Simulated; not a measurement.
This is a band-structure calculation with a PAW code on an ordered 8-atom cell of GaB3Sb4 on the zincblende lattice; the level of theory is PBE. The geometry is the r2SCAN minimum.

```yaml
crystal:
  lattice:
    - [3.8580887056, 0.0, 0.0]
    - [0.0, 3.8854708544, 5.508858035]
    - [0.0, -3.8854708544, 5.508858035]
  atoms:
    - { symbol: B, position: [0.0, -0.001665482, -0.001665482] }
    - { symbol: B, position: [0.5, -0.0018176408, 0.5030008804] }
    - { symbol: B, position: [0.5, 0.5030008804, -0.0018176408] }
    - { symbol: Ga, position: [0.0, 0.4985276905, 0.4985276905] }
    - { symbol: Sb, position: [0.5, 0.1243620906, 0.1243620906] }
    - { symbol: Sb, position: [0.0, 0.1025297269, 0.6332472616] }
    - { symbol: Sb, position: [0.0, 0.6332472616, 0.1025297269] }
    - { symbol: Sb, position: [0.5, 0.6418154727, 0.6418154727] }
kpoints:
  mp_grid: { grid: [6, 4, 4] }
  band_path:
    path:
      - [[0.0, 0.0, 0.0], [-4.909395581319e-35, 0.5, 0.5], [7.47014296213e-20, 0.6256332862822, 0.3743667137178]]
      - [[2.225980832382e-19, 0.3743667137178, -0.3743667137178], [0.0, 0.0, 0.0], [0.5, 3.021237147387e-19, -3.021237147387e-19], [0.5, 0.3743667137178, -0.3743667137178]]
      - [[0.5, 0.6256332862822, 0.3743667137178], [0.5, 0.5, 0.5], [-4.909395581319e-35, 0.5, 0.5]]
      - [[0.0, 0.0, 0.0], [1.486497564297e-19, 0.5, -1.355871748161e-17], [0.5, 0.5, -1.355871748161e-17], [0.5, 3.021237147387e-19, -3.021237147387e-19], [0.5, 0.5, 0.5]]
    npoints: 10
hamiltonian:
  xc: pbe
scf:
  occupations: { method: fermi_dirac, width: 0.02 }
  n_extra_bands: 6
output:
  forces: true
  stress: true
  eigenvalues: true
```

Some lines of the output have been replaced by numbered gaps.
```
Functional definition: PBE
Crystal: 8 atoms, lattice volume = 165.161 Å³
Basis set: ecut = 420 eV, 3235 PW (Γ)
[1]
[2]
preconditioner: auto → Resta (q_TF=auto, 2.428 Å⁻¹)  ε∞=4.3  [σ=0.020 eV  ℏωp=18.7 eV]
SCF 1 converged in 8 iterations: F = -30185.619529 eV  dr2 = 1.81e-8
SCF converged after 8 iterations
Free energy (F): -30185.619529 eV
Internal energy: -30185.619170 eV  (E = F + TS)
E sigma→0 (E₀):  -30185.619349 eV
Entropy (-TS):   -0.000359 eV (-0.045 meV/atom)
Fermi energy:    10.090887 eV
--- Per-component energies (eV) ---
  E_band       = -702.901530
  E_kinetic    = 1082.749768
  E_local      = -8842.620884
  E_nonlocal   = 1915.479798
  E_hartree    = 4053.011059
  E_xc         = -716.531460
  E_vxc        = -554.380833
  E_paw        = -20533.339390
  E_vpaw       = -2410.145451
  E_ewald      = -7144.367923
  E_smearing   = -0.000359
--- Forces (eV/Å), atoms counted from 1 ---
[3]
--- Stress (GPa, compression-positive) ---
[4]
```

Q: What stood in the gaps? They hold the forces, the stress, the band count, the symmetry found.

A:
```
[1]
Bands: 47, of which v1, the nominal top of the filled ones, is band 41 counted from 1 (40 counted from 0)
[2]
Symmetry: 4 space group operations
Space group: Amm2 (ITA 38)
[3]
  atom   1  B       0.00000      0.00000      0.01987
  atom   2  B       0.00000      0.04926    -0.01421
  atom   3  B       0.00000    -0.04926    -0.01421
  atom   4  Ga      0.00000      0.00000    -0.07576
  atom   5  Sb      0.00000      0.00000      0.03317
  atom   6  Sb      0.00000    -0.14552    -0.10693
  atom   7  Sb      0.00000      0.14552    -0.10693
  atom   8  Sb      0.00000      0.00000      0.26499
[4]
        1.395719       0.000000       0.000000
        0.000000       1.520719       0.000000
        0.000000       0.000000       1.632248
  P = ⅓ Tr σ = 1.5162 GPa (15.162 kbar)
```

With PBE the bands overlap by 0.07 eV (counted from 1, band 41 peaks at Γ and band 42 bottoms out at T): no gap. Edges are sought over the mesh and the listed points. The mean pressure at these positions is +1.52 GPa, compression counted positive. The largest force is 0.26 eV/Å.

Command: `dft run input.yaml --threads 4 --pin off --max-ram 6451MiB --backend cpu --events-out ev --progress --plain --runs-dir out`. It took 22 s on 4 threads of Arm Neoverse V2, with other jobs on the host; peak host memory 0.77 GiB.

These are computed values for a spin-unpolarised cell that may be hypothetical; none is a measurement.

Spin-orbit coupling is left out, which matters wherever the heavy atoms make up the band edges.

Where bands overlap, v1 and c1 are numbered by the electron count and aren't everywhere filled or empty.

Gaps or overlaps of about a tenth of an eV are at the limit of these meshes: between the points read a gap can be smaller or closed.
